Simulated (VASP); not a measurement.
**CaS: optical spectrum with PBE+rVV10**

Crystal: CaS.

```xyz
4
Lattice="0.0000 3.7192 3.7192 3.7192 0.0000 3.7192 3.7192 3.7192 0.0000" Properties=species:S:1:pos:R:3 pbc="T T T"
Ca    1.8596    1.8596    1.8596
Ca    0.0000    0.0000    0.0000
S     5.5787    5.5787    5.5787
S     3.7192    3.7192    3.7192
```

The cell was built by a generator and needn't be a form met in nature.

| Quantity | Value |
| --- | --- |
| Program | VASP 6.6.1 |
| Task | optical spectrum |
| Functional | PBE |
| Dispersion | rVV10 |
| Potentials or basis | VASP PAW PBE potentials, release 64 (Ca_sv, S) |
| Cutoff | 520 eV |
| k mesh | 5 × 5 × 5 |
| Occupations | gaussian, width 0.05 eV |
| Spin | non-collinear spin, random start |
| Starting moments | [[0.012, 0.007, 0.119], [-0.212, 0.068, -0.296], [-0.0, 0.0, -0.0], [-0.0, 0.0, 0.0]] μB |
| Further INCAR settings | ALGO = Normal; EDIFF = 1e-07; NBANDS = 80 |

- Pressure: -6.7 GPa
- Band gap on the k mesh: 0.25 eV, indirect (least direct gap 1.09 eV)
- Net moment: 0.00 μB per cell
- Valence electrons inside the program's atomic spheres: Ca 8.09; S 3.61

Levels at points of the mesh, in eV from the valence-band top:
| k point | band 29 | band 30 | band 31 | band 32 | band 33 | band 34 | band 35 | band 36 |
| --- | --- | --- | --- | --- | --- | --- | --- | --- |
| (0.00, 0.00, 0.00) | -1.42 | -1.42 | -1.42 | -1.42 | 0.25 | 0.25 | 1.16 | 1.16 |

Dielectric function (mean over the directions given):
```
energy (eV)  real part  imaginary part
       0.27      14.94            0.19
       0.95      19.53            3.17
       1.63      20.96           18.14
       2.30      -0.60           20.36
       2.98       0.89            8.90
       3.66      -0.30            8.01
       4.33      -1.19            7.00
       5.01      -1.62            6.99
       5.69      -1.74            2.90
       6.37       0.69            4.27
       7.04      -1.92            3.01
       7.72      -0.61            1.59
       8.40      -0.70            1.52
       9.07       0.53            1.60
       9.75       0.15            2.50
      10.43      -0.35            1.54
      11.11      -0.12            1.52
      11.78      -0.32            1.67
      12.46      -0.47            1.25
      13.14      -0.65            0.88
      13.81      -0.43            0.61
      14.49      -0.04            0.41
      15.17      -0.08            0.35
      15.85       0.11            0.21
      16.52       0.29            0.09
      17.20       0.43            0.06
      17.88       0.56            0.02
      18.55       0.67            0.02
      19.23       0.77            0.01
      19.98       0.88            0.01
```

Moments on the atoms (μB; x, y, z):
```
Ca  0.00 0.00 0.00
Ca  0.00 0.00 0.00
S   0.00 0.00 0.00
S   0.00 0.00 0.00
```

Run time: 23 min on 1 thread of Intel(R) Xeon(R) 6975P-C (Granite Rapids), with other jobs on the host, peak memory 2.9 GiB.

Caveat: spectra need much finer meshes, so this one isn't converged; independent-particle spectra lack excitons; an odd mesh through Γ misses points on the zone boundary, where band edges often lie.
